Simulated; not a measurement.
ZrOSe as a Janus 2H monolayer, relaxed with r2SCAN in a plane-wave code. The sheet's in-plane cell has a = 3.392 Å, b = 3.392 Å (γ = 120.0°), and its outermost atoms lie 2.79 Å apart along the normal. Around Zr lie 3 O at 2.16 Å and 3 Se at 2.71 Å; around O lie 3 Zr at 2.16 Å and 1 Se at 2.79 Å; around Se lie 3 Zr at 2.71 Å and 1 O at 2.79 Å.

The axes x, y and z are those of this cell:
```yaml
crystal:
  lattice:
    - [3.39198, 0.00000, 0.00000]
    - [-1.69599, 2.93754, 0.00000]
    - [0.00000, 0.00000, 30.51401]
  atoms:
    - { symbol: Zr, position: [0.33333, 0.66667, 0.30529] }
    - { symbol: O, position: [0.66667, 0.33333, 0.33545] }
    - { symbol: Se, position: [0.66667, 0.33333, 0.24410] }
```
The sheet repeats along a and b alone.

Unstrained: With PBE the valence top lies at Γ and the conduction bottom at K, 0.579 eV higher; the smallest vertical gap, at Γ–M (0.80 of the way from Γ), is 1.311 eV. With r2SCAN the valence top lies at Γ and the conduction bottom at K, 0.812 eV higher; the smallest vertical gap, at Γ–M (0.80 of the way from Γ), is 1.621 eV. HSE06 gives an indirect gap of 1.286 eV, from Γ to K; the least direct gap is 2.094 eV at Γ–M (0.80 of the way from Γ). Meshes: PBE 12×12×1, r2SCAN 12×12×1, HSE06 6×6×1. Strains are changes of length per length, and xy shears are angles. After each strain the atoms were relaxed again with r2SCAN in this cell and within any symmetry left, so distortions that break it or need a larger cell weren't tested; points keep the names that they have in the unstrained zone. Note: simulated data, non-magnetic, for a generated structure that need not be the stable one.

**Question.** Apply in-plane biaxial -2.5 %. How far does the gap move, against the unstrained cell?

**Answer.** PBE: the gap goes from 0.579 to 0.405 eV (-0.174 eV). r2SCAN: the gap goes from 0.812 to 0.630 eV (-0.182 eV). HSE06: the gap goes from 1.286 to 1.048 eV (-0.238 eV); the edges go from Γ → K to Γ → Γ–M (0.80). The r2SCAN energy rises by 24.2 meV an atom.

**Question.** Estimate what uniaxial +0.5 % along x, other directions held does to the gap.

**Answer.** PBE: the gap goes from 0.579 to 0.575 eV (-0.004 eV). r2SCAN: the gap goes from 0.812 to 0.808 eV (-0.004 eV). The r2SCAN energy rises by 0.3 meV an atom.

**Question.** Estimate what uniaxial -2.5 % along y, other directions held does to the gap.

**Answer.** PBE: the gap goes from 0.579 to 0.378 eV (-0.201 eV); the edges go from Γ → K to Γ → (0.349, 0.323, 0). r2SCAN: the gap goes from 0.812 to 0.601 eV (-0.211 eV); the edges go from Γ → K to Γ → (0.349, 0.323, 0). The r2SCAN energy rises by 8.4 meV an atom.

**Question.** Estimate what xy shear, engineering strain (angle) -5.0 % does to the gap.

**Answer.** PBE: the gap goes from 0.579 to 0.371 eV (-0.208 eV); the edges go from Γ → K to Γ → (1/3, 0.354, 0). r2SCAN: the gap goes from 0.812 to 0.593 eV (-0.219 eV); the edges go from Γ → K to Γ → (1/3, 0.354, 0). The r2SCAN energy rises by 9.9 meV an atom.

The runs are scalar-relativistic, without spin-orbit coupling.

Where an edge lies off the special points, it is a point of the mesh or the k point where a search put PBE's edge or least direct gap, reused for the other functionals, whose own edges may lie a little apart.

Coordinates of k points refer to the reciprocal vectors of the primitive cell of the runs.

The meshes of the hybrids are coarse, so their gaps aren't converged to the digits shown.

For some runs the program warns that the potential is rough where the density is thin, which bears on empty states near the vacuum.

Wall time of the runs with 3 atoms in the input: PBE single point (5 runs), 11 to 39 s each; r2SCAN single point (5 runs), 22 to 80 s each; HSE06 single point (2 runs), 4.7 to 4.9 min each. They ran on 4 threads of Intel Xeon at 2.5 GHz (Skylake/Cascade Lake). Launch command: `dft run input.yaml --threads 4 --pin off --max-ram 5529MiB --backend cpu --events-out ev --progress --plain --runs-dir out`. Each time covers all that its run computed. The hosts were shared, so the times are rough. The program was a development build.
